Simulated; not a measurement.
# Candidate structures of PtS

Method: DFT, PBE, all-electron LAPW, scalar-relativistic.

Each cell is taken as listed (from a database or a relaxation; residual pressures are under 0.6 GPa and forces under 0.08 eV/Å), on meshes of about 0.2 Å⁻¹ spacing; energies are extrapolated to zero smearing, with no zero-point or thermal terms. Other structures, the observed one among them, may be missing from this set and lie lower. No run is spin-polarised.

No spin–orbit coupling, which matters for the heavy atoms here.

(1) Order the structures by energy per atom, lowest first, and give the differences.
A.
```cif
data_structure
_symmetry_space_group_name_H-M 'F-43m'
_symmetry_Int_Tables_number 216
_cell_length_a 5.4148
_cell_length_b 5.4148
_cell_length_c 5.4148
_cell_angle_alpha 90.000
_cell_angle_beta 90.000
_cell_angle_gamma 90.000
_cell_volume 158.77
loop_
_atom_site_label
_atom_site_type_symbol
_atom_site_symmetry_multiplicity
_atom_site_Wyckoff_symbol
_atom_site_fract_x
_atom_site_fract_y
_atom_site_fract_z
_atom_site_occupancy
Pt1 Pt 4 a 0.00000 0.00000 0.00000 1
S1 S 4 d 0.25000 0.25000 0.75000 1
```
(zincblende type, relaxed by us; 12×12×12 mesh on the primitive cell, smearing 0.03 eV, P = 0.1 GPa)
B.
```
Pt S
1.0
     0.00000    2.52436    2.52436
     2.52436    0.00000    2.52436
     2.52436    2.52436    0.00000
Pt S
1 1
Direct
  0.00000 0.00000 0.00000
  0.50000 0.50000 0.50000
```
(rocksalt type, relaxed by us; 13×13×13 mesh on the primitive cell, smearing 0.05 eV, P = 0.0 GPa)
C.
```cif
data_structure
_symmetry_space_group_name_H-M 'P6_3mc'
_symmetry_Int_Tables_number 186
_cell_length_a 3.6173
_cell_length_b 3.6173
_cell_length_c 6.8373
_cell_angle_alpha 90.000
_cell_angle_beta 90.000
_cell_angle_gamma 120.000
_cell_volume 77.48
loop_
_atom_site_label
_atom_site_type_symbol
_atom_site_symmetry_multiplicity
_atom_site_Wyckoff_symbol
_atom_site_fract_x
_atom_site_fract_y
_atom_site_fract_z
_atom_site_occupancy
Pt1 Pt 2 b 0.33333 0.66667 0.01671 1
S1 S 2 b 0.33333 0.66667 0.35929 1
```
(wurtzite type, relaxed by us; 12×12×7 mesh on the primitive cell, smearing 0.08 eV, P = 0.1 GPa)

Answers

(1) C (0 meV/atom), A (16 meV/atom), B (34 meV/atom).

Time and hardware: 3 timed runs behind this (inputs of 2 to 4 atoms) took 35 s to 6.4 min of wall time each, on one thread (processor not recorded). Launch command of the longest: `dft run input.yaml --threads 1 --pin off --max-ram 3072MiB --backend cpu --events-out ev --progress --plain --runs-dir out`. The program was a development build.
